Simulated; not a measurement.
**Pt2I7Br: reading a single point**

```xyz
10
Lattice="0.0758 7.1440 6.8382 3.5645 -3.6650 3.5500 3.5777 3.7095 -3.5187" Properties=species:S:1:pos:R:3 pbc="T T T"
I     1.8348    1.7150    1.9198
I     5.2774    5.3521    5.0899
I     5.0015    1.9401    2.0638
I     1.9661    5.4896    5.3003
I     2.1961    9.2646    4.7694
I     1.6653    1.8446    4.9105
I     5.4395    1.5675   -1.3854
Br    5.3571    1.5991    4.9391
Pt    3.7584   10.6813    3.4714
Pt    3.7321    3.4655    3.3463
```

The numbers come from plane-wave PAW DFT: r2SCAN, no spin polarisation, 500 eV, 2×3×3 (shifted by 0, 0.5, 0 steps) k points, fermi-dirac occupations (width 0.1 eV). Nothing was relaxed.

Task: Where is the largest force?

Result: The largest is on I3: 3.41 eV/Å, components (2.34, -1.60, -1.90). It makes 167° with the line to a nearest neighbour, Pt10 at 2.36 Å, pointing away from it.

Task: What does the stress say?

Result: The pressure is 1.0 GPa (compression positive), so with the atoms held at these fractions the cell would first expand; the forces are large, so a full relaxation may end otherwise. The principal stresses -0.9, 0.8, 3.1 GPa differ, so its shape would change too.

Task: What is the formation energy?

Result: 0.49 eV an atom against the elements' usual phases (free molecules for gases, crystals otherwise, with no correction for O₂ or N₂), so at this geometry it isn't bound against them. Relaxing would lower it.

Task: Is there a gap?

Result: It is a metal, with about 10 states/eV a cell as the mean within 0.25 eV of the Fermi level, mostly I p (73 %) and Pt d (16 %).

Origin: a cell with a point defect, so it need not be a known compound. Caveats: many states at the Fermi level without spin polarisation, so a magnetic state may lie lower; the k mesh is coarse if the cell is a metal; atoms or cell far from equilibrium.

The run behind this (10 atoms in its input) took 64 s of wall time on 2 threads (processor not recorded). The program was a development build.
